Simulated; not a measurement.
# In2GaN3: the band gap up the ladder of functionals

One table from this session's results is given with a row withheld; the runs are named, their logs left out.

Code: an electronic-structure code. PAW datasets, plane waves. Values at 0 K without nuclear motion; spin polarisation is off, and the phase may be a hypothetical one.

**The system as given**

The cell was relaxed beforehand with r2SCAN.

It is trigonal, P3m1 (No. 156); conventional cell a = 3.415 Å, c = 8.423 Å, 14.18 Å³ an atom. Around Ga lie 4 N at 1.92–2.06 Å; around In lie 4 N at 2.13–2.18 Å; around In lie 4 N at 2.12–2.15 Å; around N lie 3 Ga at 2.06 Å and 1 In at 2.18 Å; around N lie 4 In at 2.13–2.15 Å.

Coordinates:

```
Ga In N
1.0
     3.41543    0.00000    0.00000
    -1.70772    2.95785    0.00000
     0.00000    0.00000    8.42252
Ga In N
1 2 3
Cartesian
  0.0000 0.0000 0.0259
  1.7077 0.9860 5.6921
  0.0000 1.9719 2.7397
  1.7077 0.9860 7.8686
  0.0000 1.9719 4.8872
  0.0000 0.0000 1.9485
```

The first run:

input.yaml

```yaml
crystal:
  lattice:
    - [3.4154340337, 0.0, 0.0]
    - [-1.7077170169, 2.9578526382, 0.0]
    - [0.0, 0.0, 8.422522288]
  atoms:
    - { symbol: Ga, position: [0.0, 0.0, 0.0030730423] }
    - { symbol: In, position: [0.6666666667, 0.3333333333, 0.6758201797] }
    - { symbol: In, position: [0.3333333333, 0.6666666667, 0.325284354] }
    - { symbol: "N", position: [0.6666666667, 0.3333333333, 0.9342358133] }
    - { symbol: "N", position: [0.3333333333, 0.6666666667, 0.5802479026] }
    - { symbol: "N", position: [0.0, 0.0, 0.2313387083] }
kpoints:
  mp_grid: { grid: [12, 12, 4] }
  band_path:
    path:
      - [[0.0, 0.0, 0.0], [0.5, -4.01829081834e-17, -3.739140602784e-18], [0.3333333333333, 0.3333333333333, -2.492760401856e-18], [0.0, 0.0, 0.0], [2.647208096214e-35, -4.468997609038e-36, 0.5], [0.5, -4.002909619508e-17, 0.5], [0.3333333333333, 0.3333333333333, 0.5], [2.647208096214e-35, -4.468997609038e-36, 0.5]]
      - [[0.5, -4.002909619508e-17, 0.5], [0.5, -4.01829081834e-17, -3.739140602784e-18]]
      - [[0.3333333333333, 0.3333333333333, 0.5], [0.3333333333333, 0.3333333333333, -2.492760401856e-18]]
    npoints: 10
hamiltonian:
  xc: pbe
scf:
  occupations: { method: fermi_dirac, width: 0.02 }
  n_extra_bands: 5
output:
  forces: true
  stress: true
  eigenvalues: true
```

Command:

```sh
> dft run input.yaml --threads 4 --pin off --max-ram 6451MiB --backend cpu --events-out ev --progress --plain --runs-dir out
```

Steps of the session up to this table: PBE bands along the symmetry lines; r2SCAN at the same geometry; HSE06; Single point with PBE+SOC.

One table of the session follows, with a row left open; its other results are not shown here.

```
  level  gap (eV)
    PBE      0.00
 r2SCAN      0.25
  HSE06         ?
PBE+SOC      0.00
```

Q: Estimate the row for HSE06 from the others.

The run gave: gap (eV): 0.93. In the column «gap (eV)» it is the highest.

Meshes: PBE 12×12×4, r2SCAN 12×12×4, HSE06 6×6×2, PBE+SOC 12×12×4

In words: PBE finds no gap, while r2SCAN, HSE06 open one of up to 0.93 eV: the level of theory decides whether this is called a metal.

Caveats from the session: Warnings in the runs' records: stress scf threshold loose, stress exchange threshold loose.

Cost: 4 timed runs behind this (inputs of 6 atoms) needed 6 to 46 s of wall time each, on 4 threads of Arm Neoverse V2. For example: PBE band structure, 6 s; r2SCAN single point, 12 s; HSE06 single point, 46 s. The times give a sense of scale, and aren't a controlled comparison. The hosts were shared with other jobs. The program was a development build.
